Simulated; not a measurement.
**CuO: relaxation of cell and atoms with PBE+U**

CuO:

```
Cu O
1.0
     2.83633    0.00000    0.00000
    -1.41816    2.45633    0.00000
     0.00000    0.00000    2.76811
Cu O
1 1
Direct
  0.00000 0.00000 0.00000
  0.66667 0.33333 0.50000
```

Measurements of this composition are mostly on another form, of space group No. 15.

```json
{
  "Program": "unnamed code",
  "Task": "relaxation of cell and atoms",
  "Functional": "PBE",
  "Potentials or basis": "built-in PAW",
  "Cutoff": "420 eV (not typed: the program's choice for these potentials)",
  "k mesh": "11 × 11 × 10",
  "Occupations": "fermi-dirac, width 0.05 eV",
  "Spin": "no spin polarisation",
  "Hubbard terms": "Cu d U = 5.3 eV",
  "Hubbard projectors": "ortho-atomic (the default)",
  "Double counting": "fll (the default)"
}
```

```yaml
Relaxed_volume: 9.92 Å³/atom
Relaxed_cell: a = 2.918 Å, b = 2.918 Å, c = 2.690 Å, α = 90.00°, β = 90.00°, γ = 120.00°
Space_group_after_relaxing_to_0.05_Å: P-6m2 (No. 187)
Energy_gained_by_relaxing: 13.1 meV/atom
Ionic_steps: 8
Pressure_after_relaxing: 0.0 GPa
Band_gap_on_the_k_mesh: none (metal or under the smearing width)
```

Step by step:
| step | energy change (eV) | largest force (eV/Å) | volume (Å³) |
| --- | --- | --- | --- |
| 1 | 0.0000 | 0.0000 | 19.29 |
| 2 | -0.0200 | 0.0000 | 19.59 |
| 3 | -0.0225 | 0.0000 | 19.77 |
| 4 | -0.0224 | 0.0000 | 19.80 |
| 5 | -0.0224 | 0.0000 | 19.80 |
| 6 | -0.0261 | 0.0000 | 19.80 |
| 7 | -0.0260 | 0.0000 | 19.84 |
| 8 | -0.0262 | 0.0000 | 19.84 |

Final structure:
```
Cu O
1.0
     2.91824    0.00000    0.00000
    -1.45912    2.52727    0.00000
     0.00000    0.00000    2.69050
Cu O
1 1
Direct
  0.00000 0.00000 0.00000
  0.66667 0.33333 0.50000
```

Levels at points of the mesh, in eV from the Fermi level:
```
            k point  band 11  band 12  band 13  band 14  band 15  band 16
 (0.00, 0.00, 0.00)    -1.66    -0.19    -0.19     1.75    16.38    16.38
(0.00, 0.00, -0.50)    -2.04    -0.12    -0.12     7.86     8.02    20.93
```

Eigenvalues of the final occupation matrices:
```
  site  spin  trace               eigenvalues
site 1     1   4.80  0.91 0.91 0.99 0.99 1.00
```

Wall time 19 s on 2 threads of Arm Neoverse V1, with other jobs on the host, peak memory 0.33 GiB.

Caveat: the plane-wave basis is chosen anew once the cell has moved, so the energies of steps on either side of that aren't comparable; the pressure holds a Pulay correction of +0.7 GPa for the finite cutoff; an odd number of electrons without spin polarisation forces a metal; a magnetic or distorted state may lie lower; the run has no spin polarisation; U without spin polarisation on a metal has little footing.
